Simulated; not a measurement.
input.yaml

```yaml
crystal:
  lattice:
    - [14.0, 0.0, 0.0]
    - [0.0, 14.4, 0.0]
    - [0.0, 0.0, 14.8]
  atoms:
    - { symbol: Mn, position: [0.5, 0.5, 0.5], spin: 3.0 }
  symmetry: { detect: false, time_reversal: true }
hamiltonian:
  xc: pbesol
  pseudopotentials:
    kind: paw
    paw:
      Mn: "pseudopotentials/Mn.paw"
basis:
  ecutwfc: 420
  fft_grid_basis: typed
kpoints:
  mp_grid: { grid: [1, 1, 1], shift: [0, 0, 0] }
magnetization:
  spin_polarized: true
scf:
  occupations: { method: fermi_dirac, width: 0.01 }
```

and its output:

```
Warning: the record states the generating functional pbe (its physics header spells it `PBE`), which answers neither for hamiltonian.xc's functional nor for the pbesol family's — results may be inconsistent (PPs are generated against a specific XC)
Engine: dft, x86_64-unknown-linux-gnu
Pseudopotentials: kind: paw
Pseudopotential: Mn, paw, valence charge 15, recommended cutoff 420 eV (normal) 
Functional definition: PBEsol
  exchange = pbesol_x
  correlation = pbesol_c
Crystal: 1 atoms, lattice volume = 2983.680 Å³
Basis set: ecut = 420 eV, 58327 PW (Γ)
Bands: 13, of which v1, the nominal top of the filled ones, is band 8 counted from 1 (7 counted from 0)
Symmetry: 1 space group operations
k-points: 1
Non-local potential: Mn, projectors of the file, l = 0: 3, l = 1: 2, l = 2: 3, l = 3: 1
PAW form: soft (Blöchl's): semilocal exchange-correlation on the pseudo side does not see the compensation charge
PAW frozen core: Mn, regenerated for the run's functional, and the local potential with it (the file was generated under x = pbe(κ = 0.804, μ = 0.2195149727645171), c = pbe(β = 0.06672455060314922))
PAW one-centre angular grid: Mn, 590 points (default); XC on 64 Gauss nodes
Initial density: superposition of atomic densities (neutral atoms: chi_scale 0, normalization atom)
Starting moments: Σ|m| = 3 μB on 1 of 1 site
Initial wavefunctions: pseudopotential atomic-orbital guess
Functional: x = pbesol(κ = 0.804, μ = 0.12345679012345678), c = pbesol(β = 0.046)
iter 1 solved again at ethr=2.22e-4 eV; its pass at ethr=3.10e-3 eV (dr2=3.33e-2 eV) is discarded
SCF iter   1: F=—  HF=-3864.789910 eV  |F-HF|=—  |Δ(HF+E_count)|=         —  Δρ=1.42e-2 (↑1.42e-2 ↓1.31e-2)  dr2=3.51e-2  dr2_m=5.12e0  M=5.000 μB ∫|m|=5.034 μB  β_m=0.30  ethr=2.22e-4  ⟨swp⟩=1.0  Hψ=219  notcnv=0
Mixer restart at iter 1: flushing history
spin=Collinear: Resta preconditioning applied to the charge; magnetization (m = ρ↑ − ρ↓) channel mixes plain (no charge-response kernel on spin).
SCF iter   2: F=—  HF=-3864.476192 eV  |F-HF|=—  |Δ(HF+E_count)|=   3.14e-1  Δρ=9.83e-3 (↑9.83e-3 ↓9.30e-3)  dr2=8.79e-3  dr2_m=2.50e0  M=5.000 μB ∫|m|=5.048 μB  β_m=0.65  ethr=2.22e-4  ⟨swp⟩=2.0  Hψ=46  notcnv=0  defer=1
SCF iter   3: F=—  HF=-3864.191602 eV  |F-HF|=—  |Δ(HF+E_count)|=   2.85e-1  Δρ=6.69e-4 (↑6.69e-4 ↓8.15e-5)  dr2=7.71e-3  dr2_m=3.43e-3  M=5.000 μB ∫|m|=5.096 μB  β_m=0.53  ethr=5.86e-5  ⟨swp⟩=4.0  Hψ=66  notcnv=0
SCF iter   4: F=—  HF=-3864.187265 eV  |F-HF|=—  |Δ(HF+E_count)|=   4.34e-3  Δρ=1.14e-4 (↑1.14e-4 ↓5.38e-5)  dr2=2.59e-4  dr2_m=1.58e-4  M=5.000 μB ∫|m|=5.096 μB  β_m=0.50  ethr=5.14e-5  ⟨swp⟩=3.0  Hψ=70  notcnv=0
SCF iter   5: F=—  HF=-3864.187175 eV  |F-HF|=—  |Δ(HF+E_count)|=   8.92e-5  Δρ=2.38e-5 (↑6.49e-6 ↓2.38e-5)  dr2=2.71e-5  dr2_m=4.59e-6  M=5.000 μB ∫|m|=5.097 μB  β_m=0.75  ethr=1.73e-6  ⟨swp⟩=3.0  Hψ=54  notcnv=0
SCF iter   6: F=—  HF=-3864.187224 eV  |F-HF|=—  |Δ(HF+E_count)|=   4.84e-5  Δρ=3.34e-6 (↑3.17e-6 ↓3.34e-6)  dr2=4.62e-7  dr2_m=1.95e-7  M=5.000 μB ∫|m|=5.099 μB  β_m=0.86  ethr=1.80e-7  ⟨swp⟩=2.5  Hψ=33  notcnv=0
SCF iter   7: F=—  HF=-3864.187225 eV  |F-HF|=—  |Δ(HF+E_count)|=   1.28e-6  Δρ=6.15e-7 (↑6.15e-7 ↓4.04e-7)  dr2=1.63e-8  dr2_m=4.71e-9  M=5.000 μB ∫|m|=5.099 μB  β_m=0.89  ethr=3.08e-9  ⟨swp⟩=2.0  Hψ=36  notcnv=0
SCF iter   8: F=-3864.187225 eV  HF=-3864.187225 eV  |F-HF|=3.60e-9  |Δ(HF+E_count)|=   1.23e-8  Δρ=1.87e-7 (↑1.87e-7 ↓1.34e-7)  dr2=5.20e-9  dr2_m=2.08e-10  M=5.000 μB ∫|m|=5.099 μB  ethr=1.09e-10  ⟨swp⟩=1.0  Hψ=71  notcnv=0
SCF 1 converged in 8 iterations: F = -3864.187225 eV  dr2 = 5.20e-9
iteration 8: the least curvature of the free energy that was read at this close is 0.239 (0.422 in the run's own bands): not negative
SCF converged after 8 iterations
Magnetization: 5.0000 μB (10.0000 up, 5.0000 down)
Absolute magnetization: 5.0988 μB (∫|ρ↑−ρ↓|, with the PAW one-centre terms)
Spin contamination: 0.0139 ħ² per cell (⟨S²⟩ above its minimum at these occupations)
Per-site moments (μB) at R_I (Å): [(5.000064097502597, 5.775)]
Free energy (F): -3864.187225 eV
Harris-Foulkes:  -3864.187225 eV  (|F-HF|=3.60e-9)
Internal energy: -3864.187225 eV  (E = F + TS)
E sigma→0 (E₀):  -3864.187225 eV
Fermi energy:    -4.018519 eV
--- Per-component energies (eV) ---
  E_band       = -539.081095
  E_kinetic    = 288.393658
  E_local      = -4773.910166  (includes V_loc(G=0)·N_el)
  E_nonlocal   = 255.359990
  E_hartree    = 2064.913906
  E_xc         = -104.614931
  E_vxc        = -134.065313  (∫ρ·V_xc dr)
  E_paw        = -1275.479519  (= ΣΔE_a)
  E_vpaw       = -304.688620  (= ΣTr[D̂ρ^β])
  E_aug_tail   = -0.000010  (compensation charges beyond the density's cutoff)
  E_ewald      = -319.019804
  E_core_change = 0.169650  (= ΣΔE_core)
  E_smearing   = -0.000000  (= −TS)
  E_closure    = -0.000000  (closes the sum)
  Σ components = -3864.187225   (vs F -3864.187225, Δ=0.00e0)
--- Band table (eV) ---
  k-point 0 ↑: bands = ["-87.0043", "-55.8380", "-55.8380", "-55.8380", "-8.0713", "-8.0713", "-8.0713", "-8.0713", "-8.0713", "-5.4292", "-1.4111", "-1.4106", "-1.4100"]
  k-point 0 ↓: bands = ["-81.9205", "-50.8346", "-50.8346", "-50.8346", "-4.3529", "-3.6681", "-3.6681", "-3.6681", "-3.6681", "-3.6681", "-1.0428", "-1.0416", "-1.0401"]
```

Run time: the run behind this needed 22 s of wall time on 2 threads (processor not recorded). The program was a development build.
